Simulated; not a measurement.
Theory: DFT PBE, scalar-relativistic, plane waves, PAW. All cells share a 420 eV cutoff and Γ-centred k meshes spaced at most about 0.3 Å⁻¹ (about 0.25 or finer for metals, 2π included). No spin polarisation.

These are static total energies at zero pressure.

Two forms of Ag3BiAs were relaxed alike.

A.

```yaml
crystal:
  lattice:
    - [-2.22647, 2.22647, 5.88684]
    - [2.22647, -2.22647, 5.88684]
    - [2.22647, 2.22647, -5.88684]
  atoms:
    - { symbol: Ag, position: [0.74438, 0.24438, 0.50000] }
    - { symbol: Ag, position: [0.24438, 0.74438, 0.50000] }
    - { symbol: Ag, position: [0.58389, 0.58389, 0.00000] }
    - { symbol: Bi, position: [0.06623, 0.06623, 0.00000] }
    - { symbol: As, position: [0.36111, 0.36111, 0.00000] }
```

B.

```yaml
crystal:
  lattice:
    - [2.65716, -3.60183, 0.00000]
    - [2.65716, 3.60183, 0.00000]
    - [-1.94526, 0.00000, 5.97940]
  atoms:
    - { symbol: Ag, position: [0.06927, 0.93073, 0.50000] }
    - { symbol: Ag, position: [0.33786, 0.56593, 0.76566] }
    - { symbol: Ag, position: [0.43407, 0.66214, 0.23434] }
    - { symbol: Bi, position: [0.02485, 0.97515, 0.00000] }
    - { symbol: As, position: [0.66721, 0.33279, 0.50000] }
```

Question: Which form is favoured at zero pressure, and by what margin per atom?

Answer: A is lower, by 19 meV/atom. A has space group I4mm (No. 107), 23.3 Å³/atom and no gap on its mesh; B has space group C2 (No. 5), 22.9 Å³/atom and no gap. Counting Ag or Bi atoms around As (for each partner element, those within 1.25 times its shortest distance or 1.15 times the sum of covalent radii, where it is the nearest in units of that sum or under 1.3), A has As 5 and B has As 7. Even the lower one lies +0.11 eV/atom against the reference forms of the elements (uncorrected), so neither is stable at this level. In A, around Ag on a site of symmetry 2mm lie 2 As at 2.62 Å, 2 Ag at 2.92 Å, 2 Bi at 3.06 Å and 4 Ag at 3.15 Å; Bi is surrounded by 8 Ag at 3.06–3.16 Å and 1 As at 3.47 Å; As has 5 Ag at 2.62 Å and 1 Bi at 3.47 Å; 1 more site not described. In B, Ag on a site of symmetry 2 has 3 As at 2.75–2.90 Å, 4 Ag at 2.80–2.89 Å and 2 Bi at 3.16 Å; around Bi lie 8 Ag at 2.96–3.34 Å and 2 As at 3.58 Å; As has 7 Ag at 2.69–2.93 Å and 2 Bi at 3.58 Å; 1 more site not described. Both come from invented guesses.

The k mesh leaves some 4 meV/atom of noise in the energy of each metallic cell. These runs have no spin–orbit coupling, which can matter for Bi. Cells relaxed within their symmetry can be saddle points.
